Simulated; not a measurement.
input.yaml

```yaml
crystal:
  lattice:
    - [0.0, 2.7278429134, 2.7278429134]
    - [2.7278429134, 0.0, 2.7278429134]
    - [2.7278429134, 2.7278429134, 0.0]
  atoms:
    - { symbol: Ru, position: [0.125, 0.125, 0.125] }
    - { symbol: Ru, position: [0.875, 0.875, 0.875] }
hamiltonian:
  xc: pbe
  pseudopotentials:
    kind: paw_fr
    paw:
      Ru: "pseudopotentials/Ru.paw"
basis:
  ecutwfc: 420
  fft_grid_basis: typed
kpoints:
  mp_grid: { grid: [10, 10, 10], shift: [0, 0, 0] }
magnetization:
  noncollinear: true
  spin_orbit: true
scf:
  occupations: { method: fermi_dirac, width: 0.1 }
```

Terminal output

```
Engine: dft, x86_64-unknown-linux-gnu
Pseudopotentials: kind: paw_fr
Pseudopotential: Ru, paw_fr, valence charge 16, recommended cutoff 420 eV (normal) 
Functional definition: PBE
  parameter kappa = 0.804
  parameter beta = 0.06672455060314922
  exchange = pbe_x(kappa = kappa, mu = beta*pi^2/3)
  correlation = pbe_c(beta = beta)
non-collinear run that drives no moment, with spin-orbit: no starting moment large enough to seed its density (crystal.atoms[].spin), no starting occupations that ask for one, no magnetisation constraint and no magnetic field, so the semilocal B_xc is pinned to zero
Crystal: 2 atoms, lattice volume = 40.596 Å³
Basis set: ecut = 420 eV, 821 PW (Γ)
Bands: 40, of which v1, the nominal top of the filled ones, is band 32 counted from 1 (31 counted from 0)
Symmetry: 48 space group operations + 48 with time reversal
Magnetic group: BNS 227.129 (UNI 1631), of the structure as read, at distance tolerance 3.4e-5 Å
k-points: 47 of 1000
Projection manifold: j_resolved (fully-relativistic pseudo-atomic orbitals)
Non-local potential: Ru, projectors of the file, l = 0: 3, l = 1: 4, l = 2: 4, l = 3: 2
PAW form: soft (Blöchl's): semilocal exchange-correlation on the pseudo side does not see the compensation charge
PAW one-centre angular grid: Ru, 590 points (default); XC on 64 Gauss nodes
Initial density: superposition of atomic densities (chi_scale 0.1, normalization cell)
Initial wavefunctions: pseudopotential atomic-orbital guess
Functional: x = pbe(κ = 0.804, μ = 0.2195149727645171), c = pbe(β = 0.06672455060314922)
SCF iter   1: F=—  HF=-11758.651743 eV  |F-HF|=—  |Δ(HF+E_count)|=         —  Δρ=7.65e-2  dr2=1.90e0  dr2_m=0.00e0 (ungated)  ethr=3.10e-3  |M|=0.00e0 ∫|m|=0.00e0 μB  |m|>n=0.0e0 m-floor=0.0e0 τ_xc=0.0e0  β_m=0.30  ⟨swp⟩=7.3  Hψ=4397  notcnv=0
spin=Noncollinear: Kerker preconditioning applied to the charge; magnetization (m_x, m_y, m_z) channels mix plain (no charge-response kernel on spin).
SCF iter   2: F=—  HF=-11758.346016 eV  |F-HF|=—  |Δ(HF+E_count)|=   3.06e-1  Δρ=5.08e-2  dr2=7.70e-1  dr2_m=0.00e0 (ungated)  ethr=3.10e-3  |M|=0.00e0 ∫|m|=0.00e0 μB  |m|>n=0.0e0 m-floor=0.0e0 τ_xc=0.0e0  β_m=0.56  ⟨swp⟩=2.1  Hψ=1302  notcnv=0
SCF iter   3: F=—  HF=-11758.179939 eV  |F-HF|=—  |Δ(HF+E_count)|=   1.66e-1  Δρ=1.11e-2  dr2=2.50e-2  dr2_m=0.00e0 (ungated)  ethr=2.41e-3  |M|=0.00e0 ∫|m|=0.00e0 μB  |m|>n=0.0e0 m-floor=0.0e0 τ_xc=0.0e0  β_m=0.78  ⟨swp⟩=2.0  Hψ=1495  notcnv=0
SCF iter   4: F=—  HF=-11758.183230 eV  |F-HF|=—  |Δ(HF+E_count)|=   3.29e-3  Δρ=4.32e-3  dr2=5.61e-3  dr2_m=0.00e0 (ungated)  ethr=7.82e-5  |M|=0.00e0 ∫|m|=0.00e0 μB  |m|>n=0.0e0 m-floor=0.0e0 τ_xc=0.0e0  β_m=0.89  ⟨swp⟩=2.0  Hψ=1894  notcnv=0
SCF iter   5: F=—  HF=-11758.181951 eV  |F-HF|=—  |Δ(HF+E_count)|=   1.28e-3  Δρ=4.68e-4  dr2=8.06e-5  dr2_m=0.00e0 (ungated)  ethr=1.75e-5  |M|=0.00e0 ∫|m|=0.00e0 μB  |m|>n=0.0e0 m-floor=0.0e0 τ_xc=0.0e0  β_m=0.95  ⟨swp⟩=2.3  Hψ=1484  notcnv=0
SCF iter   6: F=—  HF=-11758.181966 eV  |F-HF|=—  |Δ(HF+E_count)|=   1.48e-5  Δρ=1.14e-4  dr2=6.38e-6  dr2_m=0.00e0 (ungated)  ethr=2.52e-7  |M|=0.00e0 ∫|m|=0.00e0 μB  |m|>n=0.0e0 m-floor=0.0e0 τ_xc=0.0e0  β_m=0.97  ⟨swp⟩=2.6  Hψ=1651  notcnv=0
SCF iter   7: F=—  HF=-11758.181969 eV  |F-HF|=—  |Δ(HF+E_count)|=   3.25e-6  Δρ=2.60e-5  dr2=2.89e-7  dr2_m=0.00e0 (ungated)  ethr=1.99e-8  |M|=0.00e0 ∫|m|=0.00e0 μB  |m|>n=0.0e0 m-floor=0.0e0 τ_xc=0.0e0  β_m=0.99  ⟨swp⟩=2.1  Hψ=1274  notcnv=0
SCF iter   8: F=-11758.181970 eV  HF=-11758.181970 eV  |F-HF|=3.46e-9  |Δ(HF+E_count)|=   2.65e-7  Δρ=5.07e-6  dr2=6.96e-9  dr2_m=0.00e0 (ungated)  ethr=3.13e-10  |M|=0.00e0 ∫|m|=0.00e0 μB  |m|>n=0.0e0 m-floor=0.0e0 τ_xc=0.0e0  ⟨swp⟩=2.6  Hψ=2006  notcnv=0
SCF 1 converged in 8 iterations: F = -11758.181970 eV  dr2 = 6.96e-9
SCF converged after 8 iterations
Magnetization: |M| = 0.0000 μB,  M = (+0.0000, +0.0000, +0.0000) μB
Absolute magnetization: 0.0000 μB (∫|m|)
  site 0: m = (+0.0000, +0.0000, +0.0000) μB, |m| = 0.0000 μB  (R = 0.97 Å)
  site 1: m = (+0.0000, +0.0000, +0.0000) μB, |m| = 0.0000 μB  (R = 0.97 Å)
Free energy (F): -11758.181970 eV
Harris-Foulkes:  -11758.181970 eV  (|F-HF|=3.46e-9)
Internal energy: -11758.121115 eV  (E = F + TS)
E sigma→0 (E₀):  -11758.151542 eV
Entropy (-TS):   -0.060855 eV (-30.428 meV/atom)
Fermi energy:    14.171060 eV
--- Per-component energies (eV) ---
  E_band       = -393.192966
  E_kinetic    = 1028.892541
  E_local      = -3874.954551  (includes V_loc(G=0)·N_el)
  E_nonlocal   = 689.767883
  E_hartree    = 1342.163250
  E_xc         = -378.072776
  E_vxc        = -474.202130  (∫ρ·V_xc dr)
  E_paw        = -6926.154058  (= ΣΔE_a)
  E_vpaw       = -447.027328  (= ΣTr[D̂ρ^β])
  E_aug_tail   = -0.000404  (compensation charges beyond the density's cutoff)
  E_ewald      = -3639.763001
  E_smearing   = -0.060855  (= −TS)
  E_closure    = 0.000000  (closes the sum)
  Σ components = -11758.181970   (vs F -11758.181970, Δ=0.00e0)
```

The run behind this (2 atoms in its input) took 12 s on one thread (processor not recorded). The program was a development build.
